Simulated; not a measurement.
**Relaxing palladium (simple cubic)**

Computed with DFT, LDA (PW92), plane waves (420 eV) with PAW, scalar-relativistic. The PAW files were generated under PBE, with cores re-solved for the functional.

k-point mesh 11×11×11, Fermi-Dirac smearing 0.05 eV, starting moments 0.50, -0.50 μB. Cell and atoms relax.

Starting structure:

```yaml
crystal:
  lattice:
    - [0.0, 2.5140960172, 2.5140960172]
    - [2.5140960172, 0.0, 2.5140960172]
    - [2.5140960172, 2.5140960172, 0.0]
  atoms:
    - { symbol: Pd, position: [0.0, 0.0, 0.0], spin: 0.5 }
    - { symbol: Pd, position: [0.5, 0.5, 0.5], spin: -0.5 }
hamiltonian:
  xc: lda
  pseudopotentials:
    kind: paw
    paw:
      Pd: "pseudopotentials/Pd.paw"
basis:
  ecutwfc: 420
  fft_grid_basis: typed
kpoints:
  mp_grid: { grid: [11, 11, 11], shift: [0, 0, 0] }
magnetization:
  spin_polarized: true
scf:
  occupations: { method: fermi_dirac, width: 0.05 }
relax:
  max_steps: 60
  f_tol: 0.01
  cell: {}
output:
  write_density: true
  write_potential: true
  elf: true
  volumetric_format: npy
```

**Question.** The pressure at the start is 5.1 GPa. By how much does the volume change?

**Answer.** From 15.89 to 16.34 Å³ per atom, 2.8 %. The final cell has a = 2.538 Å.

**Question.** How much energy does the relaxation gain?

**Answer.** 6.9 meV per atom.

Path of the relaxation (the plane waves are chosen anew near the end, which can shift the energy a little):

```
step  E − E(final) (meV/atom)  V (Å³/atom)  P (GPa)  max force (eV/Å)
   0                     6.90       15.891     5.08             0.000
   1                     0.92       16.499    -1.60             0.000
   2                     0.09       16.349    -0.10             0.000
   3                     0.09       16.340     0.00             0.000
   4                     0.00       16.340     0.00             0.000
```

**Question.** Which magnetic state does it end in?

**Answer.** non-magnetic.

Run time: the run behind this (2 atoms in its input) needed 7.1 s of wall time on 2 threads (processor not recorded). The program was a development build.
